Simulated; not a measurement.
Input and command of a calculation (plane waves; scalar-relativistic PAW potentials unless the input names others):

```yaml
crystal:
  lattice:
    - [4.9320075356, 0.0, 0.0]
    - [-2.4660037678, 4.2712438175, 0.0]
    - [0.0, 0.0, 9.3801017184]
  atoms:
    - { symbol: Sn, position: [0.3333333333, 0.6666666667, 0.25] }
    - { symbol: Sn, position: [0.6666666667, 0.3333333333, 0.75] }
    - { symbol: As, position: [0.0, 0.0, 0.25] }
    - { symbol: As, position: [0.0, 0.0, 0.75] }
    - { symbol: As, position: [0.3333333333, 0.6666666667, 0.6162713156] }
    - { symbol: As, position: [0.6666666667, 0.3333333333, 0.1162713156] }
    - { symbol: As, position: [0.3333333333, 0.6666666667, 0.8837286844] }
    - { symbol: As, position: [0.6666666667, 0.3333333333, 0.3837286844] }
basis:
  ecutwfc: 420
kpoints:
  mp_grid: { grid: [12, 12, 6] }
hamiltonian:
  xc: pbe
  pseudopotentials: { kind: nc }
scf:
  occupations: { method: gaussian, width: 0.1 }
output:
  forces: true
  eigenvalues: true
  stress: true
```

```bash
dft run input.yaml --threads 1 --pin off --max-ram 2560MiB --backend cpu --events-out ev --progress --plain --runs-dir out
```

Abridged log:
```
Warning: basis.ecutwfc = 420 eV is below the records' recommended 1142.878222 eV, and the density's cutoff is lower with it unless basis.ecutrho_ratio is high enough to keep the records' density cutoff: compare with a run at a higher cutoff
Basis set: ecut = 420 eV, 3901 PW (Γ), exchange–correlation on 72×72×128 points (8 copies of the dense FFT grid, shifted against one another)
Bands: 71, of which v1, the nominal top of the filled ones, is band 59 counted from 1 (58 counted from 0)
Symmetry: 24 space group operations
k-points: 76 of 864
SCF iter   1: F=—  HF=-20724.661901 eV  |F-HF|=—  |Δ(HF+E_count)|=         —  Δρ=8.24e-1  dr2=3.36e2  ethr=3.10e-3  ⟨swp⟩=10.7  Hψ=33942  notcnv=0  defer=16
SCF iter   2: F=—  HF=-20532.140319 eV  |F-HF|=—  |Δ(HF+E_count)|=    1.93e2  Δρ=7.93e-2  dr2=4.97e0  ethr=3.10e-3  ⟨swp⟩=6.1  Hψ=19812  notcnv=0  defer=379
SCF iter   3: F=—  HF=-20531.419029 eV  |F-HF|=—  |Δ(HF+E_count)|=   7.21e-1  Δρ=6.44e-3  dr2=4.60e-2  ethr=3.10e-3  ⟨swp⟩=5.0  Hψ=13327  notcnv=0  defer=380
SCF iter   4: F=—  HF=-20531.417303 eV  |F-HF|=—  |Δ(HF+E_count)|=   1.73e-3  Δρ=1.05e-3  dr2=1.16e-3  ethr=3.90e-5  ⟨swp⟩=3.9  Hψ=12960  notcnv=0  defer=380
SCF iter   5: F=—  HF=-20531.417199 eV  |F-HF|=—  |Δ(HF+E_count)|=   1.03e-4  Δρ=2.15e-4  dr2=8.40e-5  ethr=9.83e-7  ⟨swp⟩=3.9  Hψ=10808  notcnv=0  defer=380
SCF iter   6: F=—  HF=-20531.421537 eV  |F-HF|=—  |Δ(HF+E_count)|=   4.34e-3  Δρ=3.75e-5  dr2=2.25e-6  ethr=7.12e-8  ⟨swp⟩=3.6  Hψ=10644  notcnv=0  defer=380
SCF iter   7: F=-20531.421537 eV  HF=-20531.421537 eV  |F-HF|=3.73e-8  |Δ(HF+E_count)|=   6.66e-8  Δρ=4.56e-6  dr2=5.75e-8  ethr=8.47e-11  ⟨swp⟩=23.6  Hψ=41505  notcnv=0
SCF 1 converged in 7 iterations: F = -20531.421537 eV  dr2 = 5.75e-8
SCF converged after 7 iterations
Free energy (F): -20531.421537 eV
Harris-Foulkes:  -20531.421537 eV  (|F-HF|=3.73e-8)
Internal energy: -20531.401398 eV  (E = F + TS)
E sigma→0 (E₀):  -20531.411467 eV
Entropy (-TS):   -0.020139 eV (-2.517 meV/atom)
Fermi energy:    9.430888 eV
--- Forces (eV/Å), atoms counted from 1 ---
  atom   1  Sn     0.00000000     0.00000000     0.00000000
  atom   2  Sn     0.00000000     0.00000000     0.00000000
  atom   3  As     0.00000000     0.00000000     0.00000000
  atom   4  As     0.00000000     0.00000000     0.00000000
  atom   5  As     0.00000000     0.00000000     1.41144886
  atom   6  As     0.00000000     0.00000000     1.41144886
  atom   7  As     0.00000000     0.00000000    -1.41144886
  atom   8  As     0.00000000     0.00000000    -1.41144886
--- Stress (GPa, compression-positive) ---
       -8.377871       0.000000       0.000000
        0.000000      -8.377871       0.000000
        0.000000       0.000000      -9.658289
  P = ⅓ Tr σ = -8.8047 GPa (-88.047 kbar)
```

Apart from outputs, empty bands and the relaxation, which only the reference makes, the input differs from a reference run on usual settings in hamiltonian.pseudopotentials: not typed → {"kind": "nc"}. The reference, at the same geometry, ended its own course with pressure 0.02 GPa, largest force 0.001 eV/Å, no gap on the mesh. This run converged in 7 SCF iterations with a total energy on another zero, pressure -8.80 GPa, largest force 1.411 eV/Å, no gap on the mesh. Its cutoff is looser than usual. The Hamiltonian differs as well, so the change in the result can't be put down to that alone.

The run took 74 s on 1 thread of Arm Neoverse V2 (shared host), peak memory 0.74 GiB.